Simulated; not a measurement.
The calculation used an electronic-structure code, DFT PBE, scalar-relativistic, plane waves, PAW. All cells share a 420 eV cutoff and Γ-centred k meshes spaced at most about 0.3 Å⁻¹ (about 0.25 or finer for metals, 2π included). No spin polarisation.

Temperature and zero-point effects are left out.

Two forms of SiAs₅ were relaxed alike.

A. Space group F-43m (No. 216), cubic, a = 7.824 Å. Si is surrounded by 16 As at 3.25–3.39 Å (long contacts); As on a site of symmetry 3m has 6 As at 2.75–2.78 Å, 3 As at 3.24 Å and 3 Si at 3.25 Å; around As on a site of symmetry -43m lie 12 As at 3.24 Å and 4 Si at 3.39 Å.

B. Space group P6/mmm (No. 191), hexagonal, a = 5.330 Å, c = 5.117 Å. Around Si lie 6 As at 3.08 Å and 12 As at 3.69 Å; As on a site of symmetry mmm has 4 As at 2.67 Å and 4 As at 2.99 Å; around As on a site of symmetry -6m2 lie 9 As at 2.99–3.08 Å and 3 Si at 3.08 Å.

**Question.** Which form is favoured at zero pressure, and by what margin per atom?

**Answer.** B is lower, by 17 meV/atom. A has space group F-43m (No. 216), 20.0 Å³/atom and no gap on its mesh; B has space group P6/mmm (No. 191), 21.0 Å³/atom and no gap. Counting As atoms around Si (those within 1.25 times the shortest such distance or 1.15 times the sum of covalent radii; a plus sign parts nearer from farther groups; the shortest distance is added where it is long for a bond), A has Si 16 from 3.2 Å and B has Si 6+12 from 3.1 Å. The lower one is the more open, so pressure narrows the difference. Even the lower one lies +0.69 eV/atom against the reference forms of the elements (uncorrected), so neither is stable at this level. Both come from invented guesses. The lowest form computed isn't among them: it has Si and As ordered on hcp sites, space group P-62m (No. 189), 19.4 Å³/atom and lies 193 meV/atom below the best shown.

The k mesh leaves some 4 meV/atom of noise in the energy of each metallic cell. In F-43m, P6/mmm an odd number of electrons in the primitive cell allows no gap without spin; a larger cell or a magnetic state could open one. Cells relaxed within their symmetry can be saddle points. Some types were kept out of the candidates beforehand, so the set may lack a known form.

The preference for the hexagonal form is small but exceeds the quoted mesh noise; it is a ranking of two poor structures for this composition. Silicon normally forms four short covalent bonds, and arsenic three plus a lone pair. Here silicon sits in a roomy arsenic cage, a site suited to a much larger, electropositive atom, and even the shortest As–As contacts are stretched beyond a normal single bond. The valence electrons are therefore spread over many weak contacts and probably occupy antibonding states, which accounts for the large energy above the elements. The hexagonal form has the shorter closest Si–As and As–As contacts, which suggests that slightly better local bonding outweighs its looser packing.

Compression should favour the cubic form relative to the hexagonal one, but the hcp-ordered structure is both lower in energy and denser than either, so modest pressure gives neither a route to becoming the preferred form. Competition with the known, less arsenic-rich silicon arsenides remains untested.
